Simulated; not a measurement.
**Cd4TeSe3 (I-42m) at 2 levels of theory**

One geometry, relaxed with PBE; plane waves with PAW potentials, scalar-relativistic. No spin polarisation. Gaps are the least over mesh and band path; pressure is positive in compression.

```cif
data_structure
_symmetry_space_group_name_H-M 'I-42m'
_symmetry_Int_Tables_number 121
_cell_length_a 6.3036
_cell_length_b 6.3036
_cell_length_c 12.5900
_cell_angle_alpha 90.000
_cell_angle_beta 90.000
_cell_angle_gamma 90.000
_cell_volume 500.27
loop_
_atom_site_label
_atom_site_type_symbol
_atom_site_symmetry_multiplicity
_atom_site_Wyckoff_symbol
_atom_site_fract_x
_atom_site_fract_y
_atom_site_fract_z
_atom_site_occupancy
Cd1 Cd 8 i 0.23957 0.23957 0.37071 1
Te1 Te 2 a 0.00000 0.00000 0.00000 1
Se1 Se 2 b 0.50000 0.50000 0.00000 1
Se2 Se 4 d 0.00000 0.50000 0.25000 1
```

```json
{"level": "PBE", "cutoff (eV)": "420", "k mesh": "8×8×8", "gap (eV)": "0.47", "pressure (GPa)": "0.0"}
```

Q: What comes out on the same cell with PBEsol?

A:
```
 level  cutoff (eV)  k mesh  gap (eV)  pressure (GPa)
PBEsol          420   8×8×8      0.35            -2.4
```

Spin-orbit coupling matters for the bands of heavy elements and is left out.

The cell was found from a structure generator's guess, not taken from experiment.

Wall-clock times with 8 atoms in the input, where recorded: PBE cell relaxation, 76 s; PBEsol single point, 3.8 min; PBE single point, 3.9 min. They ran on 4 threads of Arm Neoverse V2. This isn't a like-for-like benchmark. The hosts were shared, and the program was a development build.
